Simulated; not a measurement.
The calculation used DFT PBE, scalar-relativistic, plane waves, PAW. Each cell gets a short relaxation within its symmetry: 420 eV, a coarse mesh through Γ, smearing of 0.2 eV, at most 16 steps to 0.08 eV/Å and 0.8 GPa. No spin polarisation. Energies are free energies per atom, good to about 0.1 eV/atom between metallic cells, end volumes are rough, and groups of ends are read at 0.1 Å.

Two unrelaxed guesses for Al6W:

A.

```
CELL_PARAMETERS angstrom
2.70203 1.56002 4.74327
-2.70203 1.56002 4.74327
0.00000 -3.12003 4.74327
ATOMIC_POSITIONS crystal
Al 0.22092 0.22092 0.22092
Al 0.77908 0.77908 0.77908
Al 0.50000 0.50000 0.00000
Al 0.00000 0.50000 0.50000
Al 0.50000 0.00000 0.50000
Al 0.50000 0.50000 0.50000
W 0.00000 0.00000 0.00000
```

B.

```
CELL_PARAMETERS angstrom
5.90856 0.00000 0.00000
-2.95428 5.11696 0.00000
0.00000 0.00000 4.07210
ATOMIC_POSITIONS crystal
Al 0.69738 0.52454 0.50000
Al 0.47546 0.17284 0.50000
Al 0.82716 0.30262 0.50000
Al 0.30262 0.47546 0.50000
Al 0.52454 0.82716 0.50000
Al 0.17284 0.69738 0.50000
W 0.00000 0.00000 0.00000
```

Question: Compare their energies before and after the relaxation.

Answer: As given, A is lower by 3.13 eV/atom. Relaxed, B is lower by 0.17 eV/atom, so the order turns round. A goes from R-3m at 17.1 Å³/atom to R-3m at 17.8 Å³/atom and gains 0.69 eV/atom. B goes from P6/m at 17.6 Å³/atom to P6/m at 16.8 Å³/atom and gains 3.98 eV/atom. The closest pair in A goes from Al–Al at 2.23 Å to Al–W at 2.62 Å. The closest pair in B goes from Al–Al at 1.82 Å to Al–Al at 2.56 Å. At the end: counting all near atoms (those within 1.25 times the shortest distance at each site; a plus sign parts nearer from farther groups; a slash parts the counts of unlike sites), A has Al 1+9/10/12, W 8 and B has Al 9, W 14. The lowest end among all the guesses of this search lies 0.20 eV/atom under the better of the two.

Spin–orbit coupling, which can matter for W, is left out.

Of two of the runs behind this (PBE cell relaxation; inputs of 7 atoms), the shorter needed 10 s of wall time and the longer 12 s, on one thread of Intel Xeon 6975P-C (Granite Rapids). Launch command: `dft run input.yaml --threads 1 --pin off --max-ram 2560MiB --backend cpu --events-out ev --progress --plain --runs-dir out`. The hosts were shared, so the times are rough. The program was a development build.
